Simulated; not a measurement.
# W2Se2S2 sheet: levels of theory

Aim: for W2Se2S2 sheet, compare levels of theory; the runs are relaxing the atoms and single point.

Computed with an electronic-structure code (DFT LDA, scalar-relativistic, plane waves, PAW, and further levels as typed in the inputs, unless a step's input says otherwise).

### Step 1. The system as given

Symmetry: P3m1, No. 156, trigonal system. Conventional cell: a = 3.218 Å, b = 3.218 Å, c = 27.520 Å, α = 90.00°, β = 90.00°, γ = 120.00°. S (site symmetry 3m) has 3 W at 2.45 Å as nearest neighbours. W (site symmetry 3m) is surrounded by 6 S at 2.45 Å. Se (site symmetry 3m) has 3 W at 2.45 Å as nearest neighbours. Around W (site symmetry 3m) lie 6 Se at 2.45 Å.

As a file:

```xyz
6
Lattice="3.2180 0.0000 0.0000 -1.6090 2.7869 0.0000 0.0000 0.0000 27.5200" Properties=species:S:1:pos:R:3 pbc="T T T"
S     1.6090    0.9290    9.0000
W     0.0000    1.8579   10.6000
S     1.6090    0.9290   12.2000
Se    0.0000    1.8579   15.3200
W     1.6090    0.9290   16.9200
Se    0.0000    1.8579   18.5200
```

### Step 2. Relaxing the atoms: W2Se2S2 sheet, no spin

Contents of input.yaml:

```yaml
crystal:
  lattice:
    - [3.218, 0.0, 0.0]
    - [-1.609, 2.7868697494, 0.0]
    - [0.0, 0.0, 27.52]
  atoms:
    - { symbol: S, position: [0.6666666667, 0.3333333333, 0.3270348837] }
    - { symbol: W, position: [0.3333333333, 0.6666666667, 0.3851744186] }
    - { symbol: S, position: [0.6666666667, 0.3333333333, 0.4433139535] }
    - { symbol: Se, position: [0.3333333333, 0.6666666667, 0.5566860465] }
    - { symbol: W, position: [0.6666666667, 0.3333333333, 0.6148255814] }
    - { symbol: Se, position: [0.3333333333, 0.6666666667, 0.6729651163] }
  periodic: [true, true, false]
scf:
  occupations: { method: gaussian, width: 0.02 }
  n_extra_bands: 6
output:
  forces: true
  stress: false
  write_density: true
  write_potential: true
  elf: true
  volumetric_format: npy
kpoints:
  mp_grid: { grid: [12, 12, 1] }
hamiltonian:
  xc: lda
relax:
  f_tol: 0.005
  max_steps: 100
```

Run with:

```sh
$ dft run input.yaml --threads 8 --pin off --max-ram 24576MiB --backend cpu --events-out ev --progress --plain --runs-dir out
```

The log of the run (excerpt; [...] marks lines left out):

```text
Warning: crystal.periodic: the lattice vector that does not repeat stood 0.000° off the slab's normal, 27.520 Å along it as the deck builds it. The run solves the slab on a vector along the normal, 42.840 Å long, with every atom where it was (on the deck's vector they left 18.00 Å outside [...]
Warning: RAYON_NUM_THREADS=8 ignored (pool sized by the plan → 8); use --threads N
[...]
scf.n_extra_bands = 6 over 36 filled bands (N_el = 72.0): the run solves 42 bands
[...]
Pseudopotentials: kind: paw
Pseudopotential: S, paw, valence charge 6, recommended cutoff 420 eV (normal), S.paw
Pseudopotential: W, paw, valence charge 14, recommended cutoff 420 eV (normal), W.paw
Pseudopotential: Se, paw, valence charge 16, recommended cutoff 420 eV (normal), Se.paw
Functional definition: SPW92
[...]
Crystal: 6 atoms, lattice volume = 384.195 Å³
Basis set: ecut = 420 eV, 7619 PW (Γ)
Bands: 42, of which v1, the nominal top of the filled ones, is band 36 counted from 1 (35 counted from 0)
Symmetry: 6 space group operations
Space group: P3m1 (ITA 156), of the structure as read, at distance tolerance 7.3e-5 Å
k-points: 19 of 144 (time reversal used)
[...]
SCF iter   1: F=—  HF=-32769.472164 eV  |F-HF|=—  |Δ(HF+E_count)|=         —  Δρ=4.86e-3  dr2=1.68e-1  ethr=1.77e-3  ⟨swp⟩=13.4  Hψ=4763  notcnv=0
[...]
relax step   1: F+E_penalty+E_count = -32769.45504006 eV  Δ(F+E_penalty+E_count) = +0.000e0 eV  max|allowed force component| = 1.630e0 eV/Å  Δτ_max = 0.0000 Å  (10 SCF iters, dr2 threshold 6.25e-7 eV, accepted)
[...]
relax step   5: F+E_penalty+E_count = -32769.67357096 eV  Δ(F+E_penalty+E_count) = -1.811e-3 eV  max|allowed force component| = 7.103e-3 eV/Å  Δτ_max = 0.0346 Å  (10 SCF iters, dr2 threshold 1.00e-7 eV, accepted)
[...]
relax step   6: F+E_penalty+E_count = -32769.67362073 eV  Δ(F+E_penalty+E_count) = -4.977e-5 eV  max|allowed force component| = 4.686e-3 eV/Å  Δτ_max = 0.0059 Å  (8 SCF iters, accepted)
NSCF: frozen V_eff on 19 k-points
[...]
WARN: The output density's exchange-correlation potential varies sharply where the density is thin. Do not read a vacuum level from v_tot or v_xc, or from such a field of the output density. On a cell that repeats whose density bears no net charge and no dipole along the vacuum's axis use [...]
SCF converged after 8 iterations
Free energy (F): -32769.673621 eV
[...]
E sigma→0 (E₀):  -32769.673621 eV
Fermi energy:    -4.877575 eV
[...]
--- Forces (eV/Å), atoms counted from 1 ---
  atom   1  S      0.00000000     0.00000000    -0.00028823
  atom   2  W     -0.00000000    -0.00000000    -0.00065105
  atom   3  S      0.00000000     0.00000000    -0.00091071
  atom   4  Se     0.00000000    -0.00000000    -0.00146218
  atom   5  W      0.00000000     0.00000000     0.00463567
  atom   6  Se     0.00000000    -0.00000000    -0.00162451
[...]
--- Band table (eV; the first three rows and the last of 19) ---
[...]
--- Relaxed structure (6 steps of the walk, 5 accepted, 0 SCFs on fresh bases) ---
  F+E_penalty+E_count = -32769.67362073 eV   max|allowed force component| = 4.686e-3 eV/Å
  cell:  # Å, volume = 384.1954 Å³
    - [3.218000000012515, 0.0, 0.0]
    - [-1.6090000000062574, 2.7868697493891617, 0.0]
    - [0.0, 0.0, 42.840000002303995]
  atoms:
    - { symbol: S, position: [0.6666666666666666, 0.3333333333333332, 0.21310489260371898] }
    - { symbol: W, position: [0.3333333333333333, 0.6666666666666666, 0.24874858334014688] }
    - { symbol: S, position: [0.6666666666666666, 0.3333333333333332, 0.284470679325803] }
    - { symbol: Se, position: [0.3333333333333333, 0.6666666666666666, 0.35444569208713544] }
    - { symbol: W, position: [0.6666666666666666, 0.3333333333333332, 0.3936385412064573] }
    - { symbol: Se, position: [0.3333333333333333, 0.6666666666666666, 0.43276247968043124] }
```

Wall time 16 s (8 threads of Intel Xeon 6975P-C (Granite Rapids), shared host); peak memory 1.2 GiB.

Step by step:

```
step  energy from step 1 (eV/cell)  largest force component (eV/Å)
   1                        0.0000                          1.6297
   2                       -0.0967                          1.1176
   3                       -0.2167                          0.0967
   4                       -0.2133                          0.0786
   5                       -0.2185                          0.0071
   6                       -0.2186                          0.0047
```

Step 1 is the start. Step 4 was tried and not accepted.

Density in a lattice plane of the grid's cell (edges 3.22 and 42.84 Å, at 0.333 of the third edge), which holds S and W.

Ten even steps from ' ' (0.00 e/Å³) to '@' (5.22 e/Å³):
```
            
            
            
            
            
            
            
            
            
            
            
      **@@##
  ..        
      ..::..
  ....      
      ..::..
            
            
            
            
```
Columns run along the first of these edges and rows up along the second, over one cell in 6 and 20 even steps from the bottom left corner. Atoms in the plane (fractional): S at (0.67, 0.21), S at (0.67, 0.28), W at (0.67, 0.39).

ELF in the same plane.

Ten even steps from ' ' (0.00) to '@' (0.92):
```
            
            
            
            
            
            
            
            
            
            
**##**..  ..
::--::##--##
######--..--
++  ++@@@@@@
::==::::::::
**  **@@@@@@
            
            
            
            
```
Columns run along the first of these edges and rows up along the second, over one cell in 6 and 20 even steps from the bottom left corner. Atoms in the plane (fractional): S at (0.67, 0.21), S at (0.67, 0.28), W at (0.67, 0.39).

Both are smooth fields of the valence electrons: close to the nuclei they are not physical.

Outside the cores ELF peaks at 0.95 beside S, off the lines to its neighbours, 1.0 Å from S; 0.89 beside Se, off the lines to its neighbours, 1.0 Å from Se; 0.87 on the S–W line, 0.8 Å from S.

### Step 3. Single point: LDA with spin-orbit coupling

It takes the final geometry of step 2.

Contents of input.yaml:

```yaml
crystal:
  lattice:
    - [3.218, 0.0, 0.0]
    - [-1.609, 2.7868697494, 0.0]
    - [0.0, 0.0, 42.8400000023]
  atoms:
    - { symbol: S, position: [0.6666666667, 0.3333333333, 0.2131048926] }
    - { symbol: W, position: [0.3333333333, 0.6666666667, 0.2487485833] }
    - { symbol: S, position: [0.6666666667, 0.3333333333, 0.2844706793] }
    - { symbol: Se, position: [0.3333333333, 0.6666666667, 0.3544456921] }
    - { symbol: W, position: [0.6666666667, 0.3333333333, 0.3936385412] }
    - { symbol: Se, position: [0.3333333333, 0.6666666667, 0.4327624797] }
  periodic: [true, true, false]
scf:
  occupations: { method: gaussian, width: 0.01 }
  n_extra_bands: 8
output:
  eigenvalues: true
  eigenstates:
    kpoints:
      - [0.0, 0.0, 0.0]
      - [0.016667, 0.016667, 0.0]
      - [0.033333, 0.033333, 0.0]
      - [0.05, 0.05, 0.0]
      - [0.066667, 0.066667, 0.0]
      - [0.1, 0.1, 0.0]
      - [0.133333, 0.133333, 0.0]
      - [0.166667, 0.166667, 0.0]
      - [0.2, 0.2, 0.0]
      - [0.233333, 0.233333, 0.0]
      - [0.25, 0.25, 0.0]
      - [0.266667, 0.266667, 0.0]
      - [0.283333, 0.283333, 0.0]
      - [0.3, 0.3, 0.0]
      - [0.316667, 0.316667, 0.0]
      - [0.333333, 0.333333, 0.0]
      - [0.35, 0.35, 0.0]
      - [0.366667, 0.366667, 0.0]
      - [0.383333, 0.383333, 0.0]
      - [0.4, 0.4, 0.0]
      - [0.025, 0.0, 0.0]
      - [0.05, 0.0, 0.0]
      - [0.075, 0.0, 0.0]
      - [0.1, 0.0, 0.0]
      - [0.5, 0.0, 0.0]
    top_band: c8
    e_range: [-2.5, 3]
kpoints:
  mp_grid: { grid: [12, 12, 1] }
hamiltonian:
  xc: lda
  pseudopotentials: { kind: paw_fr }
magnetization:
  noncollinear: true
  spin_orbit: true
```

Run with:

```sh
$ dft run input.yaml --threads 8 --pin off --max-ram 24576MiB --backend cpu --events-out ev --progress --plain --runs-dir out
```

The log of the run (excerpt; [...] marks lines left out):

```text
Warning: RAYON_NUM_THREADS=8 ignored (pool sized by the plan → 8); use --threads N
scf.n_extra_bands = 8 over 72 filled bands (N_el = 72.0): the run solves 80 bands
[...]
Pseudopotentials: kind: paw_fr
Pseudopotential: S, paw_fr, valence charge 6, recommended cutoff 420 eV (normal), S.paw#standard-fr
Pseudopotential: W, paw_fr, valence charge 14, recommended cutoff 420 eV (normal), W.paw#standard-fr
Pseudopotential: Se, paw_fr, valence charge 16, recommended cutoff 420 eV (normal), Se.paw#standard-fr
[... 1 set-up line as earlier in the session ...]
[...]
non-collinear run that drives no moment, with spin-orbit: no starting moment large enough to seed its density (crystal.atoms[].spin), no starting occupations that ask for one, no magnetisation constraint and no magnetic field, so the semilocal B_xc is pinned to zero
Crystal: 6 atoms, lattice volume = 384.195 Å³
Basis set: ecut = 420 eV, 7619 PW (Γ)
[...]
SCF iter  13: F=-32817.233493 eV  HF=-32817.233493 eV  |F-HF|=7.14e-8  |Δ(HF+E_count)|=   6.17e-8  Δρ=2.47e-6  dr2=8.86e-8  dr2_m=0.00e0 (ungated)  ethr=1.39e-10  |M|=0.00e0 ∫|m|=0.00e0 μB  |m|>n=0.0e0 m-floor=0.0e0 τ_xc=0.0e0  ⟨swp⟩=15.9  Hψ=6606  notcnv=0
[...]
NSCF: frozen V_eff on 25 k-points
SCF converged after 13 iterations
Magnetization: |M| = 0.0000 μB,  M = (+0.0000, +0.0000, +0.0000) μB
Absolute magnetization: 0.0000 μB (∫|m|)
  site 0: m = (+0.0000, +0.0000, +0.0000) μB, |m| = 0.0000 μB  (R = 0.99 Å)
  site 1: m = (+0.0000, +0.0000, +0.0000) μB, |m| = 0.0000 μB  (R = 0.99 Å)
  site 2: m = (+0.0000, +0.0000, +0.0000) μB, |m| = 0.0000 μB  (R = 0.99 Å)
  site 3: m = (+0.0000, +0.0000, +0.0000) μB, |m| = 0.0000 μB  (R = 1.03 Å)
  site 4: m = (+0.0000, +0.0000, +0.0000) μB, |m| = 0.0000 μB  (R = 1.03 Å)
  site 5: m = (+0.0000, +0.0000, +0.0000) μB, |m| = 0.0000 μB  (R = 1.03 Å)
Free energy (F): -32817.233493 eV
[...]
E sigma→0 (E₀):  -32817.233493 eV
Fermi energy:    -4.813359 eV
[...]
--- Band table (eV; the first three rows and the last of 19) ---
[...]
```

Wall time 43 s (8 threads of Intel Xeon 6975P-C (Granite Rapids), shared host); peak memory 4.6 GiB.

### Step 4. Single point: r2SCAN with spin-orbit coupling

It takes the final geometry of step 2.

input.yaml: that of step 3 with these lines changed.

```diff
@@ -50,3 +50,3 @@
 hamiltonian:
-  xc: lda
+  xc: r2scan
   pseudopotentials: { kind: paw_fr }
```

Run with:

```sh
$ dft run input.yaml --threads 8 --pin off --max-ram 24576MiB --backend cpu --events-out ev --progress --plain --runs-dir out
```

The log of the run (excerpt; [...] marks lines left out):

```text
Warning: RAYON_NUM_THREADS=8 ignored (pool sized by the plan → 8); use --threads N
scf.n_extra_bands = 8 over 72 filled bands (N_el = 72.0): the run solves 80 bands
[...]
[... 1 set-up line as earlier in the session ...]
Pseudopotential: S, paw_fr, valence charge 6, recommended cutoff 500 eV (meta_gga), S.paw#standard-fr
Pseudopotential: W, paw_fr, valence charge 14, recommended cutoff 500 eV (meta_gga), W.paw#standard-fr
Pseudopotential: Se, paw_fr, valence charge 16, recommended cutoff 500 eV (meta_gga), Se.paw#standard-fr
Functional definition: r2SCAN
[...]
non-collinear run that drives no moment, with spin-orbit: no starting moment large enough to seed its density (crystal.atoms[].spin), no starting occupations that ask for one, no magnetisation constraint and no magnetic field, so the semilocal B_xc is pinned to zero
Crystal: 6 atoms, lattice volume = 384.195 Å³
[...]
NSCF: frozen V_eff on 25 k-points
SCF converged after 12 iterations
Magnetization: |M| = 0.0000 μB,  M = (+0.0000, +0.0000, +0.0000) μB
Absolute magnetization: 0.0000 μB (∫|m|)
  site 0: m = (+0.0000, +0.0000, +0.0000) μB, |m| = 0.0000 μB  (R = 0.99 Å)
  site 1: m = (+0.0000, +0.0000, +0.0000) μB, |m| = 0.0000 μB  (R = 0.99 Å)
  site 2: m = (+0.0000, +0.0000, +0.0000) μB, |m| = 0.0000 μB  (R = 0.99 Å)
  site 3: m = (+0.0000, +0.0000, +0.0000) μB, |m| = 0.0000 μB  (R = 1.03 Å)
  site 4: m = (+0.0000, +0.0000, +0.0000) μB, |m| = 0.0000 μB  (R = 1.03 Å)
  site 5: m = (+0.0000, +0.0000, +0.0000) μB, |m| = 0.0000 μB  (R = 1.03 Å)
Free energy (F): -33511.181442 eV
[...]
E sigma→0 (E₀):  -33511.181442 eV
Fermi energy:    -4.679331 eV
[...]
--- Band table (eV; the first three rows and the last of 19) ---
[...]
  the weakly bound empty levels are not read free of the cell's end (spinor_tau)
```

Run time: 70 s. Hardware: 8 threads of Intel Xeon 6975P-C (Granite Rapids), shared host; peak memory 6.4 GiB.

(Part 1 of 2 ends here.)
